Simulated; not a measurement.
Input and command of a plane-wave DFT calculation:

```yaml
crystal:
  lattice:
    - [2.2202982657, 1.2818898013, 3.7365040505]
    - [-2.2202982657, 1.2818898013, 3.7365040505]
    - [0.0, -2.5637796027, 3.7365040505]
  atoms:
    - { symbol: B, position: [0.5, 0.5, 0.5] }
    - { symbol: B, position: [0.0, 0.0, 0.0] }
    - { symbol: C, position: [0.1775, 0.3225, 0.75], spin: 1.0 }
    - { symbol: C, position: [0.75, 0.1775, 0.3225], spin: 1.0 }
    - { symbol: C, position: [0.3225, 0.75, 0.1775], spin: 1.0 }
    - { symbol: C, position: [0.8225, 0.6775, 0.25], spin: 1.0 }
    - { symbol: C, position: [0.25, 0.8225, 0.6775], spin: 1.0 }
    - { symbol: C, position: [0.6775, 0.25, 0.8225], spin: 1.0 }
basis:
  ecutwfc: 420
kpoints:
  mp_grid: { grid: [6, 6, 6] }
hamiltonian:
  xc: pbe
scf:
  occupations: { method: gaussian, width: 0.1 }
  lower_state_search: "off"
output:
  forces: true
  stress: true
  eigenvalues: true
  populations: true
magnetization:
  spin_polarized: true
```

```bash
dft run input.yaml --threads 1 --pin off --max-ram 2560MiB --backend cpu --events-out ev --progress --plain --runs-dir out
```

Processor: Arm Neoverse V1, 1 thread, on a host shared with other jobs.

Problem. How long does it run, and how much memory does it take?

Solution. About 12 s on 1 thread of Arm Neoverse V1 (shared host), peak memory 0.36 GiB. It solves 26 bands at 32 k points (the mesh reduced by the symmetry that the task leaves, which can be less than the crystal's) with about 1267 plane waves, in 15 SCF iterations.
